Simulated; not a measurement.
Computed with DFT PBE, scalar-relativistic, plane waves, PAW. Settings: cutoff 420 eV, Γ-centred meshes spaced at most about 0.3 Å⁻¹, and about 0.25 Å⁻¹ or finer for metals (2π included), Gaussian smearing. No spin polarisation.

These are static total energies at zero pressure.

Question: Order these relaxed structures of Be2S3 by energy, lowest first, with the energy over the lowest of them.
A.

```cif
data_structure
_symmetry_space_group_name_H-M 'R-3c:H'
_symmetry_Int_Tables_number 167
_cell_length_a 5.8820
_cell_length_b 5.8820
_cell_length_c 14.1489
_cell_angle_alpha 90.000
_cell_angle_beta 90.000
_cell_angle_gamma 120.000
_cell_volume 423.94
loop_
_atom_site_label
_atom_site_type_symbol
_atom_site_symmetry_multiplicity
_atom_site_Wyckoff_symbol
_atom_site_fract_x
_atom_site_fract_y
_atom_site_fract_z
_atom_site_occupancy
Be1 Be 12 c 0.33333 0.66667 0.52487 1
S1 S 18 e 0.99814 0.33333 0.08333 1
```

B.

```cif
data_structure
_symmetry_space_group_name_H-M 'P-4m2'
_symmetry_Int_Tables_number 115
_cell_length_a 3.5498
_cell_length_b 3.5498
_cell_length_c 6.6458
_cell_angle_alpha 90.000
_cell_angle_beta 90.000
_cell_angle_gamma 90.000
_cell_volume 83.74
loop_
_atom_site_label
_atom_site_type_symbol
_atom_site_symmetry_multiplicity
_atom_site_Wyckoff_symbol
_atom_site_fract_x
_atom_site_fract_y
_atom_site_fract_z
_atom_site_occupancy
Be1 Be 2 g 0.50000 0.00000 0.81450 1
S1 S 2 f 0.50000 0.50000 0.65413 1
S2 S 1 a 0.00000 0.00000 0.00000 1
```

C.

```cif
data_structure
_symmetry_space_group_name_H-M 'C2/m'
_symmetry_Int_Tables_number 12
_cell_length_a 6.1272
_cell_length_b 3.4279
_cell_length_c 17.9367
_cell_angle_alpha 90.000
_cell_angle_beta 96.864
_cell_angle_gamma 90.000
_cell_volume 374.03
loop_
_atom_site_label
_atom_site_type_symbol
_atom_site_symmetry_multiplicity
_atom_site_Wyckoff_symbol
_atom_site_fract_x
_atom_site_fract_y
_atom_site_fract_z
_atom_site_occupancy
Be1 Be 4 i 0.67031 0.00000 0.15057 1
Be2 Be 4 i 0.18207 0.00000 0.54475 1
S1 S 4 i 0.85205 0.50000 0.17791 1
S2 S 4 i 0.13682 0.00000 0.42149 1
S3 S 4 i 0.79235 0.00000 0.03966 1
```

D.

```cif
data_structure
_symmetry_space_group_name_H-M 'Imm2'
_symmetry_Int_Tables_number 44
_cell_length_a 3.4865
_cell_length_b 7.9206
_cell_length_c 5.6714
_cell_angle_alpha 90.000
_cell_angle_beta 90.000
_cell_angle_gamma 90.000
_cell_volume 156.62
loop_
_atom_site_label
_atom_site_type_symbol
_atom_site_symmetry_multiplicity
_atom_site_Wyckoff_symbol
_atom_site_fract_x
_atom_site_fract_y
_atom_site_fract_z
_atom_site_occupancy
Be1 Be 4 d 0.00000 0.32658 0.01693 1
S1 S 4 d 0.50000 0.35061 0.23248 1
S2 S 2 b 0.00000 0.50000 0.75119 1
```

Answer: C (0 meV/atom), B (19 meV/atom), D (133 meV/atom), A (416 meV/atom). Forms: C C2/m; B P-4m2; D Imm2; A corundum type, R-3c. Counting S atoms around Be (those within 1.25 times the shortest such distance or 1.15 times the sum of covalent radii, 1.27 where that leaves under three; a plus sign parts nearer from farther groups): C has Be 4; B has Be 4; D has Be 4; A has Be 3+3. C holds S–S chains (shortest 2.25 Å); B holds S–S pairs (shortest 2.05 Å); D holds S–S pairs (shortest 2.37 Å) (bonds between like non-metal atoms; other contacts aren't counted). All come from invented guesses. The lowest form computed isn't among them: it has space group C2 (No. 5), 16.0 Å³/atom and lies 15 meV/atom below the best shown.

For metals, differences of a few meV/atom aren't resolved. Weakly bound directions are ill-defined at this level, which has no dispersion term (C2/m), and this can change margins and order among such cells. Cells relaxed within their symmetry can be saddle points. Some candidate types were left out of the draw beforehand, so a known form may be missing.
